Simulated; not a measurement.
These are results of an electronic-structure code, DFT PBE, scalar-relativistic, plane waves, PAW, and for the lanthanide a 4f-in-core norm-conserving potential, not measurements. Settings: cutoff 660 eV, Γ-centred meshes spaced at most about 0.3 Å⁻¹, and about 0.25 Å⁻¹ or finer for metals (2π included), Gaussian smearing. No spin polarisation.

Temperature and zero-point effects are left out.

Compare these two cells of NdSb, each relaxed at this level.

A.

```xyz
4
Lattice="4.4689 0.0000 0.0000 -2.2345 3.8702 0.0000 0.0000 0.0000 7.8049" Properties=species:S:1:pos:R:3 pbc="T T T"
Nd    0.0000    0.0000    3.9024
Nd    0.0000    0.0000    0.0000
Sb    2.2345    1.2901    1.9512
Sb    0.0000    2.5801    5.8536
```

B.

```xyz
4
Lattice="2.1307 -6.0163 0.0000 2.1307 6.0163 0.0000 0.0000 0.0000 4.8182" Properties=species:S:1:pos:R:3 pbc="T T T"
Nd    2.1307   -4.5159    3.6136
Nd    2.1307    4.5159    1.2045
Sb    2.1307   -1.3603    3.6136
Sb    2.1307    1.3603    1.2045
```

**Question.** Which would you expect to be lower, and how large is the difference?

**Answer.** A is lower, by 17 meV/atom. A has the nickel arsenide type, space group P6_3/mmc (No. 194), 33.7 Å³/atom and no gap on its mesh; B has space group Cmcm (No. 63), 30.9 Å³/atom and no gap. Counting Sb atoms around Nd (those within 1.25 times the shortest such distance or 1.15 times the sum of covalent radii, 1.27 where that leaves under three; a plus sign parts nearer from farther groups), A has Nd 6 and B has Nd 5+2. The lower one is the more open, so pressure narrows the difference. In A, around Nd lie 6 Sb at 3.23 Å; Sb is surrounded by 6 Nd at 3.23 Å. In B, Nd is surrounded by 5 Sb at 3.16–3.22 Å and 2 Sb at 3.57 Å; Sb has 5 Nd at 3.16–3.22 Å, 2 Nd at 3.57 Å and 2 Sb at 3.63 Å. Both come from invented guesses. The lowest form computed isn't among them: it has the rock salt type, space group Fm-3m (No. 225), 32.5 Å³/atom, is reached from a cell as deposited in COD and lies 126 meV/atom below the best shown.

For metals, differences of a few meV/atom aren't resolved. Spin–orbit coupling, which can matter for Sb, is left out. Cells relaxed within their symmetry can be saddle points. Some structure types and database cells were kept out of the candidates from the start, so a known form may be missing.

The lanthanide is trivalent by construction, without f bands, f moments or other valences.
